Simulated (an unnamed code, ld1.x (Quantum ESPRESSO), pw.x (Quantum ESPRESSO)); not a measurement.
pw.x on bcc Re: one setting changed

Potential: norm-conserving Troullier–Martins (Kleinman–Bylander form), ld1.x (Quantum ESPRESSO) 7.5, PBE; core [Xe] 4f14, reference 5d5 6s2 6p0; waves: 6s (bound): rc 2.40 bohr; 6p (bound, empty): rc 4.05 bohr; 5d (bound): rc 2.52 bohr; local part: all-electron potential smoothed inside 2.55 bohr (lloc = -1); core correction: none.

The reference run (k-mesh 15³, cutoffs 45/180 Ry, Fermi–Dirac 0.01 Ry, mixing_beta 0.4, conv_thr 1e-9, no spin) gives 4.06 GPa at 15.081 Å³/atom, where all-electron LAPW gives 0.89 GPa. This run, with its own iteration cap, changes tot_charge to -2, a wrong or extreme entry chosen on purpose.

```
&control
  calculation='scf', prefix='x', pseudo_dir='./', outdir='./tmp', tstress=.true., disk_io='none'
/
&system
  ibrav=0, nat=1, ntyp=1, ecutwfc=45, ecutrho=180, nbnd=11,
  occupations='smearing', smearing='fd', degauss=0.01, tot_charge=-2
/
&electrons
  conv_thr=1e-09, mixing_beta=0.4, electron_maxstep=70
/
ATOMIC_SPECIES
Re 1.0 Re.UPF
CELL_PARAMETERS angstrom
  -1.55640774 1.55640774 1.55640774
  1.55640774 -1.55640774 1.55640774
  1.55640774 1.55640774 -1.55640774
ATOMIC_POSITIONS crystal
Re 0.0000 0.0000 0.0000
K_POINTS automatic
15 15 15 0 0 0
```

```bash
pw.x < Re.scf.in > Re.scf.out
```

Problem. How does the run end?

Solution. It converges in 6 iterations; the free energy moves by +37.07 eV/atom and the pressure by +470.57 GPa. The cell is charged against a uniform background, so energy and pressure depend on the zero of the potential and are not those of the crystal.

```
Message from routine setup:
     using ibrav=0 with symmetry is DISCOURAGED, use correct ibrav instead
     lattice parameter (alat)  =       5.0943  a.u.
     unit-cell volume          =     101.7716 (a.u.)^3
     number of electrons       =         9.00
     number of Kohn-Sham states=           11
     kinetic-energy cutoff     =      45.0000  Ry
     charge density cutoff     =     180.0000  Ry
     scf convergence threshold =      1.0E-09
     Exchange-correlation= PBE
     number of k points=   120  Fermi-Dirac smearing, width (Ry)=  0.0100
     iteration #  1     ecut=    45.00 Ry     beta= 0.40
     total energy              =     -19.41171382 Ry
     estimated scf accuracy    <       0.03264714 Ry
     iteration #  2     ecut=    45.00 Ry     beta= 0.40
     total energy              =     -19.41212955 Ry
     estimated scf accuracy    <       0.00363617 Ry
     iteration #  3     ecut=    45.00 Ry     beta= 0.40
     total energy              =     -19.41283465 Ry
     estimated scf accuracy    <       0.00003516 Ry
     iteration #  4     ecut=    45.00 Ry     beta= 0.40
     total energy              =     -19.41284022 Ry
     estimated scf accuracy    <       0.00000358 Ry
     iteration #  5     ecut=    45.00 Ry     beta= 0.40
     total energy              =     -19.41284097 Ry
     estimated scf accuracy    <       0.00000009 Ry
     iteration #  6     ecut=    45.00 Ry     beta= 0.40
     the Fermi energy is    19.3268 ev
!    total energy              =     -19.41284098 Ry
     estimated scf accuracy    <          7.5E-10 Ry
     smearing contrib. (-TS)   =      -0.00865401 Ry
     The total energy is F=E-TS. E is the sum of the following terms:
     one-electron contribution =      17.33136787 Ry
     hartree contribution      =       0.75387997 Ry
     xc contribution           =      -7.17470146 Ry
     ewald contribution        =     -30.31473334 Ry
     convergence has been achieved in   6 iterations
          total   stress  (Ry/bohr**3)                   (kbar)     P=     4746.35
     Message from routine punch:
     Nothing written, as per user request (disk_io='none')
```

The run took about 7.9 s on one core of a shared host (Neoverse-V1, 32 threads, 247 GiB, load 23).
